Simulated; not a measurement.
## SnO2 single point

input.yaml

```yaml
crystal:
  lattice:
    - [4.70138478, 4.70138478, 0.0]
    - [-4.70138478, 4.70138478, 0.0]
    - [0.0, 0.0, 6.20582791]
  atoms:
    - { symbol: Sn, position: [0.0, 0.009126316, 0.01164071] }
    - { symbol: Sn, position: [0.0, 0.009126316, 0.48835929] }
    - { symbol: Sn, position: [0.5, 0.5, 0.0] }
    - { symbol: Sn, position: [0.5, 0.5, 0.5] }
    - { symbol: Sn, position: [0.5, 0.0, 0.25] }
    - { symbol: Sn, position: [0.5, 0.0, 0.75] }
    - { symbol: Sn, position: [0.0, 0.5, 0.25] }
    - { symbol: Sn, position: [0.0, 0.485810476, 0.75] }
    - { symbol: O, position: [0.304, 0.0, 0.0] }
    - { symbol: O, position: [0.304, 0.0, 0.5] }
    - { symbol: O, position: [0.804, 0.5, 0.0] }
    - { symbol: O, position: [0.804, 0.5, 0.5] }
    - { symbol: O, position: [0.696, 0.0, 0.0] }
    - { symbol: O, position: [0.696, 0.0, 0.5] }
    - { symbol: O, position: [0.196, 0.5, 0.0] }
    - { symbol: O, position: [0.196, 0.5, 0.5] }
    - { symbol: O, position: [0.5, 0.696, 0.25] }
    - { symbol: O, position: [0.5, 0.696, 0.75] }
    - { symbol: O, position: [0.0, 0.196, 0.25] }
    - { symbol: O, position: [0.0, 0.196, 0.75] }
    - { symbol: O, position: [0.5, 0.304, 0.25] }
    - { symbol: O, position: [0.5, 0.304, 0.75] }
    - { symbol: O, position: [0.0, 0.804, 0.25] }
    - { symbol: O, position: [0.0, 0.804, 0.75], spin: 1.0 }
kpoints:
  mp_grid: { grid: [3, 3, 3], shift: [0.0, 0.0, 0.5] }
magnetization:
  spin_polarized: true
scf:
  occupations: { method: fermi_dirac, width: 0.0115 }
  lower_state_search: "off"
  max_iter: 200
hamiltonian:
  pseudopotentials: { kind: paw }
  xc: pbe
  hubbard:
    projectors: all-electron-ortho-atomic
    sites: [{ species: O, l: p, u_eff: 7.06 }]
basis:
  ecutwfc: 420
  fft_grid_basis: typed
total_charge: 1
output:
  forces: true
  stress: true
  eigenvalues: true
  bader: true
  populations: true
  elf: true
  write_potential: true
  volumetric_format: npy
  dos:
    e_range: [-12, 8]
    de: 0.05
    projected: { site_lists: { O: [O], Sn: [Sn] } }
checkpoint:
  read: saved_state
```

The run starts from an earlier solution of this cell. Magnetic state (reached from a saved solution, and it need not be the lowest): O24 up.

Parts of the output:

```
Magnetization: 1.0000 μB (104.0000 up, 103.0000 down)
Absolute magnetization: 1.0776 μB (∫|ρ↑−ρ↓|, with the PAW one-centre terms)
Spin contamination: 0.0029 ħ² per cell (⟨S²⟩ above its minimum at these occupations)
Per-site moments (μB) at R_I (Å): [(-0.0007, 0.7969), (-0.0007, 0.7969), (-1.213e-5, 0.8338), (-1.213e-5, 0.8338), (0.0002, 0.8338), (-9.094e-5, 0.8338), (-3.463e-5, 0.8338), (-0.0007, 0.7948), (0.0075, 0.8347), (0.0075, 0.8347), (0.0031, 0.8338), (0.0031, 0.8338), (0.0075, 0.8347), (0.0075, 0.8347), (0.0031, 0.8338), (0.0031, 0.8338), (-1.070e-5, 0.8338), (0.0018, 0.8338), (0.0008, 0.7969), (-0.0017, 0.7948), (0.0017, 0.8338), (-0.0001, 0.8338), (-0.0029, 0.8299), (0.8396, 0.8727)]
Free energy (F): -57239.1487 eV
Harris-Foulkes:  -57239.1487 eV  (|F-HF|=1.60e-8)
Internal energy: -57239.1487 eV  (E = F + TS)
E sigma→0 (E₀):  -57239.1487 eV
Fermi energy:    9.4481 eV
--- Per-component energies (eV) ---
  E_band       = -525.7312
  E_kinetic    = 4373.2840
  E_local      = -11223.2593  (includes V_loc(G=0)·N_el)
  E_nonlocal   = 555.6306
  E_hartree    = 5921.0560
  E_xc         = -4206.8658
  E_vxc        = -2241.1935  (∫ρ·V_xc dr)
  E_hubbard    = 36.7622  (on-site DFT+U / exact-exchange correction)
  E_vhub       = -218.4950  (the Hubbard potential's part of the band-sum identity)
  E_paw        = -35754.6985  (= ΣΔE_a)
  E_vpaw       = -3613.8580  (= ΣTr[D̂ρ^β])
  E_aug_tail   = 0.0410  (compensation charges beyond the density's cutoff)
  E_ewald      = -16941.0989
  E_smearing   =  0.0000  (= −TS)
  E_deformation_potential = 18.6286  (in the stress; not in F)
--- Forces (eV/Å), atoms counted from 1 ---
  atom   1  Sn    -0.1915     0.1915    -0.8322
  atom   2  Sn    -0.1915     0.1915     0.8322
  atom   3  Sn     0.0274    -0.0274     0.1077
  atom   4  Sn     0.0274    -0.0274    -0.1077
  atom   5  Sn     0.0939    -0.0939     0.0000
  atom   6  Sn    -0.2088     0.2088     0.0000
  atom   7  Sn    -0.4449     0.4449     0.0000
  atom   8  Sn     0.2774    -0.2774     0.0000
  atom   9  O     -0.4495    -0.6908    -0.2592
  atom  10  O     -0.4495    -0.6908     0.2592
  atom  11  O      0.2662     0.4619    -0.3243
  atom  12  O      0.2662     0.4619     0.3243
  atom  13  O      0.6908     0.4495    -0.2592
  atom  14  O      0.6908     0.4495     0.2592
  atom  15  O     -0.4619    -0.2662    -0.3243
  atom  16  O     -0.4619    -0.2662     0.3243
  atom  17  O     -0.0793     0.0793     0.0000
  atom  18  O     -0.1577     0.1577     0.0000
  atom  19  O     -1.0115     1.0115     0.0000
  atom  20  O      1.4952    -1.4952     0.0000
  atom  21  O      0.1314    -0.1314     0.0000
  atom  22  O      0.0716    -0.0716     0.0000
  atom  23  O     -0.1898     0.1898     0.0000
  atom  24  O      0.2593    -0.2593     0.0000
--- Stress (GPa, compression-positive) ---
       13.4576      -3.7914       0.0000
       -3.7914      13.4576       0.0000
        0.0000       0.0000      21.9573
  P = ⅓ Tr σ = 16.2908 GPa (162.908 kbar)
--- Löwdin populations: 24 sites ---
  site symbol       q [e]    m [muB]
     0     Sn     12.0009    -0.0089
     1     Sn     12.0009    -0.0089
     2     Sn     12.0093    -0.0004
     3     Sn     12.0093    -0.0004
     4     Sn     12.0051    -0.0009
     5     Sn     12.0174    -0.0016
     6     Sn     12.0016    -0.0003
     7     Sn     12.0105    -0.0088
     8      O      6.8969     0.0071
     9      O      6.8969     0.0071
    10      O      6.8960     0.0030
    11      O      6.8960     0.0030
    12      O      6.8969     0.0071
    13      O      6.8969     0.0071
    14      O      6.8960     0.0030
    15      O      6.8960     0.0030
    16      O      6.8975     0.0000
    17      O      6.9043     0.0017
    18      O      6.8933     0.0008
    19      O      6.8902    -0.0015
    20      O      6.8985     0.0018
    21      O      6.8999    -0.0001
    22      O      6.8911    -0.0030
    23      O      6.3770     0.9932
  spilling = 0.0054 (of n_electrons = 207.0000)
--- Bader charges: 24 sites ---
  site symbol  charge [e]  shift [e]    m [muB]
     0     Sn      2.7519     0.0193    -0.0026
     1     Sn      2.7519     0.0193    -0.0026
     2     Sn      2.7625     0.0189    -0.0001
     3     Sn      2.7625     0.0189    -0.0001
     4     Sn      2.7636     0.0188     0.0001
     5     Sn      2.7586     0.0188    -0.0005
     6     Sn      2.7658     0.0188    -0.0001
     7     Sn      2.7449     0.0191    -0.0024
     8      O     -1.3552     0.0094     0.0085
     9      O     -1.3552     0.0094     0.0085
    10      O     -1.3545     0.0095     0.0034
    11      O     -1.3545     0.0095     0.0034
    12      O     -1.3552     0.0094     0.0085
    13      O     -1.3552     0.0094     0.0085
    14      O     -1.3546     0.0095     0.0034
    15      O     -1.3545     0.0095     0.0034
    16      O     -1.3557     0.0095     0.0000
    17      O     -1.3648     0.0095     0.0026
    18      O     -1.3593     0.0123     0.0008
    19      O     -1.3532     0.0106    -0.0017
    20      O     -1.3569     0.0095     0.0017
    21      O     -1.3588     0.0095    -0.0001
    22      O     -1.3497     0.0101    -0.0033
    23      O     -0.7243     0.0052     0.9608
```

Origin: a cell with a point defect, so it need not be a known compound. Caveats: atoms or cell far from equilibrium; charged cell with a uniform background.

Time and hardware: the run behind this (24 atoms in its input) needed 61 s of wall time on 4 threads (processor not recorded). The program was a development build.
